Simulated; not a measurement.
Input

```yaml
crystal:
  lattice:
    - [-1.9521571985, 1.6017061489, 1.4291662765]
    - [1.6017061489, -1.9521571985, 1.4291662765]
    - [3.5507212259, 3.5507212259, -2.0710180156]
  atoms:
    - { symbol: Ti, position: [0.9584060301, 0.0415939699, 0.0] }
    - { symbol: Ti, position: [0.7915939699, 0.2084060301, 0.5] }
hamiltonian:
  xc: pbesol
  pseudopotentials:
    kind: paw
    paw:
      Ti: "pseudopotentials/Ti.paw"
basis:
  ecutwfc: 420
  fft_grid_basis: typed
kpoints:
  mp_grid: { grid: [23, 23, 11], shift: [0, 0, 0] }
magnetization:
  spin_polarized: false
scf:
  occupations: { method: fermi_dirac, width: 0.1 }
```

Output

```
Warning: the record states the generating functional pbe (its physics header spells it `PBE`), which answers neither for hamiltonian.xc's functional nor for the pbesol family's — results may be inconsistent (PPs are generated against a specific XC)
Engine: dft, aarch64-unknown-linux-gnu
Pseudopotentials: kind: paw
Pseudopotential: Ti, paw, valence charge 12, recommended cutoff 420 eV (normal) 
Functional definition: PBEsol
  exchange = pbesol_x
  correlation = pbesol_c
Crystal: 2 atoms, lattice volume = 33.489 Å³
Basis set: ecut = 420 eV, 627 PW (Γ)
Bands: 16, of which v1, the nominal top of the filled ones, is band 12 counted from 1 (11 counted from 0)
Symmetry: 4 space group operations
Space group: C2/c (ITA 15), of the structure as read, at distance tolerance 3.2e-5 Å
k-points: 1524 of 5819
Non-local potential: Ti, projectors of the file, l = 0: 3, l = 1: 2, l = 2: 3, l = 3: 1
PAW form: soft (Blöchl's): semilocal exchange-correlation on the pseudo side does not see the compensation charge
PAW frozen core: Ti, regenerated for the run's functional, and the local potential with it (the file was generated under x = pbe(κ = 0.804, μ = 0.2195149727645171), c = pbe(β = 0.06672455060314922))
PAW one-centre angular grid: Ti, 590 points (default); XC on 64 Gauss nodes
Initial density: superposition of atomic densities (neutral atoms: chi_scale 0, normalization atom), corrected by the library's trained network
Initial wavefunctions: pseudopotential atomic-orbital guess
Functional: x = pbesol(κ = 0.804, μ = 0.12345679012345678), c = pbesol(β = 0.046)
SCF iter   1: F=—  HF=-4947.833524 eV  |F-HF|=—  |Δ(HF+E_count)|=         —  Δρ=7.76e-3  dr2=1.54e-2  ethr=1.77e-3  ⟨swp⟩=4.4  Hψ=227262  notcnv=0
automatic band count: the SCF goes on with 20 bands, as 16 were too few: the levels above may hold too much charge
SCF iter   2: F=—  HF=-4947.829327 eV  |F-HF|=—  |Δ(HF+E_count)|=   4.20e-3  Δρ=4.00e-3  dr2=4.49e-3  ethr=6.41e-5  ⟨swp⟩=1.2  Hψ=43021  notcnv=0
SCF iter   3: F=—  HF=-4947.828013 eV  |F-HF|=—  |Δ(HF+E_count)|=   1.31e-3  Δρ=1.73e-4  dr2=4.44e-6  ethr=1.87e-5  ⟨swp⟩=2.9  Hψ=52853  notcnv=0
SCF iter   4: F=—  HF=-4947.828013 eV  |F-HF|=—  |Δ(HF+E_count)|=   7.87e-7  Δρ=4.18e-5  dr2=2.94e-7  ethr=1.85e-8  ⟨swp⟩=2.0  Hψ=48399  notcnv=0
iter 5 did not close the SCF: its close was put off for the readings that it lacked (scf_convergence_deferred on its scf_iter line)
SCF iter   5: F=-4947.828013 eV  HF=-4947.828013 eV  |F-HF|=1.37e-8  |Δ(HF+E_count)|=   3.69e-8  Δρ=8.93e-6  dr2=1.07e-8  ethr=1.23e-9  ⟨swp⟩=2.9  Hψ=52088  notcnv=0
SCF iter   6: F=-4947.828013 eV  HF=-4947.828013 eV  |F-HF|=1.25e-10  |Δ(HF+E_count)|=   1.55e-8  Δρ=1.14e-6  dr2=2.34e-10  ethr=4.46e-11  ⟨swp⟩=1.0  Hψ=74611  notcnv=0
SCF 1 converged in 6 iterations: F = -4947.828013 eV  dr2 = 2.34e-10
SCF converged after 6 iterations
Free energy (F): -4947.828013 eV
Harris-Foulkes:  -4947.828013 eV  (|F-HF|=1.25e-10)
Internal energy: -4947.753913 eV  (E = F + TS)
E sigma→0 (E₀):  -4947.790963 eV
Entropy (-TS):   -0.074101 eV (-37.050 meV/atom)
Fermi energy:    13.816781 eV
--- Per-component energies (eV) ---
  E_band       = -300.468274
  E_kinetic    = 546.109895
  E_local      = -1586.361233  (includes V_loc(G=0)·N_el)
  E_nonlocal   = 18.825727
  E_hartree    = 652.919904
  E_xc         = -193.853857
  E_vxc        = -243.612970  (∫ρ·V_xc dr)
  E_paw        = -2045.134174  (= ΣΔE_a)
  E_vpaw       = -341.269081  (= ΣTr[D̂ρ^β])
  E_aug_tail   = 0.000212  (compensation charges beyond the density's cutoff)
  E_ewald      = -2340.539156
  E_core_change = 0.278769  (= ΣΔE_core)
  E_smearing   = -0.074101  (= −TS)
  E_closure    = 0.000000  (closes the sum)
  Σ components = -4947.828013   (vs F -4947.828013, Δ=0.00e0)
```

Command:

```sh
dft run input.yaml --threads 2 --pin off --max-ram 5120MiB --backend cpu --events-out ev --progress --plain --runs-dir out
```

On 2 threads of Arm Neoverse V2 (shared host) this took about 20 s of wall time and 39 s of CPU time.
